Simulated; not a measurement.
A free-standing 2H monolayer of SnF2, relaxed with r2SCAN. The sheet's in-plane cell has a = 3.599 Å, b = 3.599 Å (γ = 120.0°), and its outermost atoms lie 2.51 Å apart along the normal. Sn has 6 F at 2.43 Å; F has 3 Sn at 2.43 Å and 1 F at 2.51 Å.

```
Sn F
1.0
     3.59913    0.00000    0.00000
    -1.79957    3.11694    0.00000
     0.00000    0.00000   28.51863
Sn F
1 2
Direct
  0.33333 0.66667 0.31558
  0.66667 0.33333 0.35965
  0.66667 0.33333 0.27151
```
The sheet repeats along a and b alone.

4 runs of a plane-wave code on this cell differ in the functional (and in the settings that go with it). Levels are in eV from each run's valence top; v1 is the last filled band, c1 the first empty one.

Run A, mean stress -1.7 N/m (compression positive):
```tsv
point	v2	v1	c1	c2
Γ	-2.47	-2.20	2.58	6.91
M	-2.33	-0.39	2.33	5.29
K	-2.31	0.00	2.89	5.03
```

Run B, mean stress -0.1 N/m (compression positive):
```tsv
point	v2	v1	c1	c2
Γ	-3.19	-2.55	3.62	7.55
M	-3.05	-0.39	3.12	6.45
K	-3.04	0.00	3.72	6.12
```

Run C, mean stress +0.5 N/m (compression positive):
```tsv
point	v2	v1	c1	c2
Γ	-3.48	-2.70	4.38	7.93
M	-3.34	-0.41	3.86	7.28
K	-3.32	0.00	4.50	6.88
```

Run D, mean stress +2.9 N/m (compression positive):
```tsv
point	v2	v1	c1	c2
Γ	-6.55	-3.79	9.59	10.52
M	-6.40	-0.46	8.89	12.97
K	-6.39	0.00	9.63	12.71
```

Task: Match the runs to LDA, r2SCANh, PBE0, Hartree-Fock.

Result: A is LDA, B is r2SCANh, C is PBE0, D is Hartree-Fock. In order of the gap: LDA 2.33, r2SCANh 3.12, PBE0 3.86, Hartree-Fock 8.89 eV.

Values at 0 K without nuclear motion; spin polarisation is off, and the phase may be a hypothetical one.

Spin-orbit coupling is left out, which matters wherever the heavy atoms make up the band edges.

The stress of a hybrid is loosely converged in these runs.

The meshes of the hybrids are coarse, so their gaps aren't converged to the digits shown.

Timing: 7 timed runs behind this (inputs of 3 atoms) needed 5.2 s to 2 min of wall time each (median 40 s), on 2 threads of AMD EPYC 7R13 (Zen 3), plus one NVIDIA H100 GPU for 5 of the runs. Among them: LDA single point, 5.2 s on 2 threads; PBE0 single point, 38 s on one NVIDIA H100 GPU, with 2 threads; r2SCAN relaxation, 40 s on one NVIDIA H100 GPU, with 2 threads; PBE relaxation, 2 min on one NVIDIA H100 GPU, with 2 threads. Each time covers all that its run computed. The hosts were shared, and the program was a development build.
